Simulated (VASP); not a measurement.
PtS:

```xyz
2
Lattice="0.0000 2.8954 2.8954 2.8954 0.0000 2.8954 2.8954 2.8954 0.0000" Properties=species:S:1:pos:R:3 pbc="T T T"
Pt    0.0000    0.0000    0.0000
S     1.4477    1.4477    1.4477
```

The cell comes from a database or a generator and needn't be the stable form of this composition.

Base run:

```yaml
Program: VASP 6.6.1
Functional: LDA
Potentials_or_basis: VASP PAW LDA potentials, release 64 (Pt, S)
Cutoff: 520 eV
k_mesh: 6 × 6 × 6
Occupations: gaussian, width 0.05 eV
Spin: collinear spin, ferromagnetic start
Starting_moments: "[0.5, 0.0] μB"
```

Its results: band gap on the k mesh none (metal or under the smearing width); pressure -19.4 GPa; net moment 0.00 μB per cell.

**Question.** The run is repeated on the same cell with these changes: further incar settings from ALGO = Fast; EDIFF = 1e-06; NBANDS = 19 to ALGO = Fast; EDIFF = 1e-06; hubbard terms from none to Pt d U = 8 eV. What comes out?

**Answer.** Band gap on the k mesh none (metal or under the smearing width); pressure -22.5 GPa; net moment 0.00 μB per cell.

Caveats: so large a pressure means that the cell lies far from this level's equilibrium, or that cutoff or potentials fall short (some runs).

Wall time of the runs with 2 atoms in the input: LDA+U single point, 13 s; LDA single point, 14 s. They ran on one MPI rank of AMD EPYC 9R45 (Zen 5). Launch command: `mpirun -np 1 vasp_std > vasp.out`. The times give a sense of scale, and aren't a controlled comparison. The hosts were shared with other jobs.
